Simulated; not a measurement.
## Two states of Mn3SnN

```
Sn Mn N
1.0
     4.16652   -0.01190    0.01263
    -0.01190    4.15716   -0.00119
     0.01263   -0.00119    4.15175
Sn Mn N
1 3 1
Direct
  0.99308 0.99052 0.01066
  0.97280 0.48823 0.51377
  0.50611 0.02654 0.48204
  0.48495 0.50026 0.01442
  0.49907 0.49043 0.51391
```

Method: HSE06; PAW, plane waves to 420 eV, 4×4×4 Γ-centred mesh, cold occupations (width 0.1394 eV), atoms fixed.

State A: Mn2 up, Mn3 up, Mn4 up (collinear spin). State B: Mn2 up, Mn3 down, Mn4 up (collinear spin).

Problem. Which state is lower, and how do they differ?

Solution. State B is lower by 150.8 meV an atom at zero smearing.

```
state  free energy (meV/atom)  largest moment in a small sphere (μB)  net moment (μB/cell)  gap on mesh (eV)  pressure (GPa)  largest force (eV/Å)
    A                   150.5                                   3.79                 12.88             metal            14.1                  2.25
    B                     0.0                                   3.71                  4.05             metal             7.4                  1.84
```

Origin: a strained cell with displaced atoms, so it need not be a known compound. Caveats: the k mesh is coarse if the cell is a metal; atoms or cell far from equilibrium; the exchange threshold is loose for a stress; the SCF threshold is loose for a stress.

Of two timed runs behind this (inputs of 5 atoms), the shorter needed 5 min of wall time and the longer 5.4 min, on 2 threads (processor not recorded). The program was a development build.
